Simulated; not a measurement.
Level of theory: DFT PBE, scalar-relativistic, plane waves, PAW. Settings: cutoff 420 eV, Γ-centred meshes spaced at most about 0.3 Å⁻¹, and about 0.25 Å⁻¹ or finer for metals (2π included), Gaussian smearing. No spin polarisation in the final relaxations.

All energies are static (0 K, no zero-point motion).

Two relaxed structures of Ba2BCl:

1.

```yaml
crystal:
  lattice:
    - [4.51011, 0.00000, 0.00000]
    - [0.00000, 4.51011, 0.00000]
    - [0.00000, 0.00000, 6.28245]
  atoms:
    - { symbol: Ba, position: [0.00000, 0.00000, 0.50000] }
    - { symbol: Ba, position: [0.50000, 0.50000, 0.00000] }
    - { symbol: B, position: [0.00000, 0.00000, 0.00000] }
    - { symbol: Cl, position: [0.50000, 0.50000, 0.50000] }
```

2.

```yaml
crystal:
  lattice:
    - [4.69604, 0.00000, 0.00000]
    - [-2.34802, 4.06689, 0.00000]
    - [0.00000, 0.00000, 17.78223]
  atoms:
    - { symbol: Ba, position: [0.33333, 0.66667, 0.08421] }
    - { symbol: Ba, position: [0.66667, 0.33333, 0.58421] }
    - { symbol: Ba, position: [0.33333, 0.66667, 0.41579] }
    - { symbol: Ba, position: [0.66667, 0.33333, 0.91579] }
    - { symbol: B, position: [0.00000, 0.00000, 0.00000] }
    - { symbol: B, position: [0.00000, 0.00000, 0.50000] }
    - { symbol: Cl, position: [0.33333, 0.66667, 0.25000] }
    - { symbol: Cl, position: [0.66667, 0.33333, 0.75000] }
```

Question: Which form is favoured at zero pressure, and by what margin per atom?

Answer: Cell 1 is lower, by 150 meV/atom. Cell 1 has space group P4/mmm (No. 123), 31.9 Å³/atom and no gap on its mesh; cell 2 has space group P6_3/mmc (No. 194), 42.5 Å³/atom and no gap. Counting B or Ba atoms around Cl (for each partner element, those within 1.25 times its shortest distance or 1.15 times the sum of covalent radii, where it is the nearest in units of that sum or under 1.3), cell 1 has Cl 6 and cell 2 has Cl 2. The denser one is the lower, and pressure would at first widen the difference. Both come from invented guesses.

A magnetic state wasn't ruled out in cells without spin, among them P4/mmm, P6_3/mmc. Cells relaxed within their symmetry can be saddle points.

Cost: of two of the runs behind this (PBE cell relaxation; inputs of 4 to 8 atoms), the shorter needed 44 s of wall time and the longer 3.2 min, on one thread of Arm Neoverse V1. Launch command: `dft run input.yaml --threads 1 --pin off --max-ram 2560MiB --backend cpu --events-out ev --progress --plain --runs-dir out`. The hosts were shared, and the program was a development build.
